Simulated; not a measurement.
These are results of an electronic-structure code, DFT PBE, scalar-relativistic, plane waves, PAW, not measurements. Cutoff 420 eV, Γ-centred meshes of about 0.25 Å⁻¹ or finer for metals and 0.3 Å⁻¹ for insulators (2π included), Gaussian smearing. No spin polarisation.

Temperature and zero-point effects are left out.

Two forms of Nb2AlB5 were relaxed alike.

1.

Space group R-3m:H (No. 166). a = 3.083 Å, b = 3.083 Å, c = 28.637 Å, α = 90.00°, β = 90.00°, γ = 120.00°
```
atom  site  symmetry       x       y       z
  Al    3a       -3m  0.0000  0.0000  0.0000
  Nb    6c        3m  0.3333  0.6667  0.7869
   B    6c        3m  0.0000  0.0000  0.7246
   B    6c        3m  0.6667  0.3333  0.7229
   B    3b       -3m  0.6667  0.3333  0.8333
```

2.

Space group Cmcm (No. 63). a = 3.318 Å, b = 29.889 Å, c = 3.085 Å, α = 90.00°, β = 90.00°, γ = 90.00°
| atom | site | symmetry | x | y | z |
| --- | --- | --- | --- | --- | --- |
| Al | 4c | m2m | 0.0000 | 0.4563 | 0.2500 |
| Nb | 4c | m2m | 0.5000 | 0.1324 | 0.2500 |
| Nb | 4c | m2m | 0.5000 | 0.2186 | 0.7500 |
| B | 4c | m2m | 0.5000 | 0.4859 | 0.7500 |
| B | 4c | m2m | 0.5000 | 0.4281 | 0.7500 |
| B | 4c | m2m | 0.5000 | 0.3988 | 0.2500 |
| B | 4c | m2m | 0.5000 | 0.3380 | 0.2500 |
| B | 4c | m2m | 0.5000 | 0.3057 | 0.7500 |

Question: Which is lower in energy, and by how much?

Answer: Cell 2 is lower, by 85 meV/atom. Cell 1 has space group R-3m (No. 166), 9.8 Å³/atom and no gap on its mesh; cell 2 has space group Cmcm (No. 63), 9.6 Å³/atom and no gap. Counting B atoms around Al and Nb (those within 1.25 times the shortest such distance or 1.15 times the sum of covalent radii, 1.27 where that leaves under three; a plus sign parts nearer from farther groups; a slash parts the counts of unlike sites), cell 1 has Nb 3+6, Al 12 and cell 2 has Nb 6+1/12, Al 12. Cell 1 holds B–B nets (shortest 1.78 Å); cell 2 holds B–B chains (shortest 1.73 Å). Both come from trial cells of a structure search.

Trial moments fell under 0.15 μB along the way in R-3m and Cmcm; another start might hold them. With atoms moved at random, cell 2 came back. Cell 1 had no clear such test and can be a saddle point.

Wall times with 8 to 16 atoms in the input, where recorded: PBE single point (2 runs), 7.2 to 54 s each; PBE cell relaxation (2 runs), 55 s to 6.5 min each. They ran on one thread of Intel Xeon 6975P-C (Granite Rapids). Launch command: `dft run input.yaml --threads 1 --pin off --max-ram 2560MiB --backend cpu --events-out ev --progress --plain --runs-dir out`. This isn't a like-for-like benchmark. The hosts were shared, so the times are rough. The program was a development build.
